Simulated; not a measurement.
The elements of this relaxed trial crystal are hidden behind letters.

```
lattice vectors (Å)
   5.4387    0.0000    0.0000
   0.0000    5.4387    0.0000
   0.0000    0.0000    5.4387
fractional positions
X 0.5000 0.0000 0.0000
X 0.0000 0.0000 0.5000
X 0.0000 0.5000 0.0000
Z 0.2881 0.2881 0.2881
Z 0.7119 0.7119 0.2881
Z 0.7119 0.2881 0.7119
Z 0.2881 0.7119 0.7119
Q 0.0000 0.0000 0.0000
```

Level of theory: DFT PBE, scalar-relativistic, plane waves, PAW. Plane waves to 420 eV, a 6×6×6 mesh through Γ for the 8-atom cell and 0.10 eV Gaussian smearing; collinear spin.

* Space group: P-43m (No. 215)
* Conventional cell: a = 5.439 Å
* Volume per atom: 20.11 Å³
* Density: 5.03 g/cm³
* Energy over the elements: −0.50 eV/atom
* Gap on the 6×6×6 mesh of the 8-atom cell: 0 eV (a metal)
* Net moment per atom: 0.75 μB

Energies are uncorrected and count from the elements' standard states at the same level.

Task: X is a d-block element of period 4, Z is a p-block element of period 4 and Q is a p-block element of period 2. Which elements are they?

Result: X = V, Z = Se, Q = F, so the formula is V3Se4F. Density times volume gives a mean mass of 5.03 × 20.11/1.6605 = 60.9 u per atom, and this set has 61.0 u. Around V lie 4 Se at 2.50 Å and 2 F at 2.72 Å; Se has 3 V at 2.50 Å and 1 F at 2.71 Å; F is surrounded by 4 Se at 2.71 Å and 6 V at 2.72 Å. Other sets within the hints have nearly the same mass, so mass alone doesn't settle it; this one was computed.

No Hubbard U is applied to the 3d shell of V. The magnetic state reached may not be the lowest. Symmetry constrained the relaxation, so the result can be a saddle point. Another cell of the same search, in P-3m1, lies 165 meV/atom lower, so this cell isn't the stable form at this level.

Timing: 3 of the runs behind this (PBE cell relaxation; inputs of 8 atoms) needed 44 s to 14 min of wall time each, on one thread of Arm Neoverse V1. Launch command: `dft run input.yaml --threads 1 --pin off --max-ram 2560MiB --backend cpu --events-out ev --progress --plain --runs-dir out`. The hosts were shared with other jobs. The program was a development build.
